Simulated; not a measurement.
**Li started on a F site in rocksalt LiF, 64 atoms, charge +1**

All numbers come from an electronic-structure code (PAW, plane waves, no spin–orbit coupling) at the single k point (¼, ¼, ¼) without its symmetry partners. The atoms were relaxed with PBEsol in a fixed cell; other functionals are single points on those atoms unless said otherwise. The valence top and gap of the host come from its small cell on a dense mesh, with the band extrema sought between the mesh points, lined up by the mean potential, PBEsol gap 9.05 eV, HSE06 gap 11.54 eV. The charge correction uses an assumed dielectric constant of 9.0.

Cell: a = 8.015 Å, b = 8.015 Å, c = 8.015 Å, α = 90.00°, β = 90.00°, γ = 90.00°.

Nearest atoms after relaxation, from the placed atom (for vacancies from the middle of the vacant sites): F at 1.76 Å, F at 1.76 Å, F at 1.76 Å, Li at 2.14 Å, Li at 2.14 Å, Li at 2.14 Å, Li at 2.19 Å, Li at 3.24 Å.

Chemical potentials μ are those of reference phases of the elements at zero temperature by the same functional (the usual solids, diamond for C, grey Sn, and the molecules H2, N2, O2, F2, Cl2, Br2 and S8).

| functional | E(defect) − E(host) − Σ nμ + q·E_VBM (eV) | monopole (eV) | alignment (eV) | formation energy at E_F = VBM (eV) | moment (μB) | wall time, shared host |
| --- | --- | --- | --- | --- | --- | --- |
| PBEsol | 2.62 | 0.28 | -0.24 | 2.66 | 1.0 | 94 s on 7 threads of Neoverse-V2 (relaxation) |
| HSE06 | 1.25 | 0.28 | -0.23 | 1.30 | 1.0 | 3.1 min on 7 threads of Neoverse-V2 |

How does the monopole term follow by hand for this cubic cell?

q²·α·e²/(4πε₀)/(2εL) with the Madelung constant α = 2.837 and e²/4πε₀ = 14.40 eV·Å: 1 × 2.837 × 14.40 / (2 × 9.0 × 8.015) = 0.28 eV.

HSE06 one-electron levels near the gap (the ten most localised at most), from the host's valence top, not corrected for the charge's images:

| level (eV) | spin | filling | atoms sharing it | element of the atom with most weight |
| --- | --- | --- | --- | --- |
| 6.73 | up | 1.00 | 7.9 | Li |
| 9.39 | down | 0.00 | 9.4 | Li |

All elements are taken at their own reference at once; growth conditions shift these energies, within the limits that competing phases set.

One k point and a cell of this size can leave errors of several tenths of an eV in such numbers.
